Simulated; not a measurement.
All numbers below come from DFT PBE+D3(BJ), scalar-relativistic, plane waves, PAW. Settings: cutoff 420 eV, Γ-centred meshes spaced at most about 0.3 Å⁻¹, and about 0.25 Å⁻¹ or finer for metals (2π included), Gaussian smearing. No spin polarisation in the final relaxations.

These are static total energies at zero pressure.

Two forms of SnO2 were relaxed alike.

A. Space group P4/mmm (No. 123), tetragonal, a = 3.150 Å, c = 3.839 Å. Around Sn lie 2 O at 1.92 Å and 4 O at 2.23 Å; O on its first site has 2 Sn at 1.92 Å; O on its second site has 4 Sn at 2.23 Å.

B. Space group Pmc2_1 (No. 26), orthorhombic, a = 3.537 Å, b = 3.350 Å, c = 6.544 Å. Sn has 3 O at 1.99–2.00 Å and 2 O at 2.15–2.18 Å; O on its first site is surrounded by 2 Sn at 1.99 Å; around O on its second site lie 1 Sn at 2.00 Å and 2 Sn at 2.15–2.18 Å.

Question: Which is lower in energy, and by how much?

Answer: B is lower, by 152 meV/atom. A has space group P4/mmm (No. 123), 12.7 Å³/atom and no gap on its mesh; B has space group Pmc2_1 (No. 26), 12.9 Å³/atom and no gap. Counting O atoms around Sn (those within 1.25 times the shortest such distance or 1.15 times the sum of covalent radii; a plus sign parts nearer from farther groups), A has Sn 2+4 and B has Sn 5. Both come from invented guesses. The part of the Crystallography Open Database at hand lists SnO2 in space group No. 136, which no cell shown has.

The zero gap of P4/mmm, Pmc2_1 may come from the functional, which often closes small gaps. Cells relaxed within their symmetry can be saddle points. The Pmc2_1 cell of SnO2 came from shaking the P4/mmm one.

The orthorhombic form lies 152 meV/atom below the tetragonal one, although Sn has fewer oxygen neighbours in it and the volume per atom is slightly larger. Neither denser packing nor a higher coordination number therefore explains the preference. In the tetragonal cell, symmetry ties Sn to two short bonds at 1.92 Å and four weak contacts at 2.23 Å. Lowering the symmetry gives up one of these contacts, draws another in to 2.00 Å and the other two to 2.15–2.18 Å, which probably improves the Sn 5s/5p–O 2p overlap and relieves the oxygen held only by long contacts. A stereoactive lone pair is an unlikely driver, since Sn(IV) has a formally empty 5s shell.

The absence of a gap in both forms contrasts with rutile SnO2, a wide-gap semiconductor that stays gapped even with semilocal functionals. The unusual geometries thus probably contribute to the band overlap. How far either form lies above rutile in energy remains open.

Of two of the runs behind this (PBE+D3(BJ) cell relaxation; inputs of 3 to 6 atoms), the shorter needed 35 s of wall time and the longer 2.3 min, on one thread of Arm Neoverse V1. Launch command: `dft run input.yaml --threads 1 --pin off --max-ram 2560MiB --backend cpu --events-out ev --progress --plain --runs-dir out`. The hosts were shared, so the times are rough. The program was a development build.
